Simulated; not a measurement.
# I (Fmmm) at 3 levels of theory

One geometry, relaxed with PBE; plane waves with PAW potentials, scalar-relativistic unless the row names spin-orbit coupling. No spin polarisation but for the spin–orbit row. Gaps are the least over mesh and band path; pressure is positive in compression.

```
I
1.0
     0.00000    4.66319    5.45949
     2.17148    0.00000    5.45949
     2.17148    4.66319    0.00000
I
2
Direct
  0.37089 0.37089 0.62911
  0.62911 0.62911 0.37089
```

| level | cutoff (eV) | k mesh | gap (eV) | pressure (GPa) |
| --- | --- | --- | --- | --- |
| PBE | 420 | 10×10×10 | 0.03 | 0.0 |

Task: What comes out on the same cell with PBE with spin-orbit coupling, LDA?

Result:
```tsv
level	cutoff (eV)	k mesh	gap (eV)	pressure (GPa)
PBE with spin-orbit coupling	420	10×10×10	0.20	0.3
LDA	420	10×10×10	0.02	-1.6
```

Spin-orbit coupling matters for the bands of heavy elements and enters only rows that name it. The cell holds layers, chains or molecules and no dispersion correction was added, so their binding is poorly described.

The cell was found from a structure generator's guess, not taken from experiment.

Wall-clock times with 2 atoms in the input, where recorded: PBE cell relaxation, 63 s; LDA single point, 68 s; PBE single point, 96 s; PBE single point with spin-orbit coupling, 4.8 min. They ran on one thread of Intel Xeon at 2.7 GHz. The times give a sense of scale, and aren't a controlled comparison. The hosts were shared with other jobs. The program was a development build.
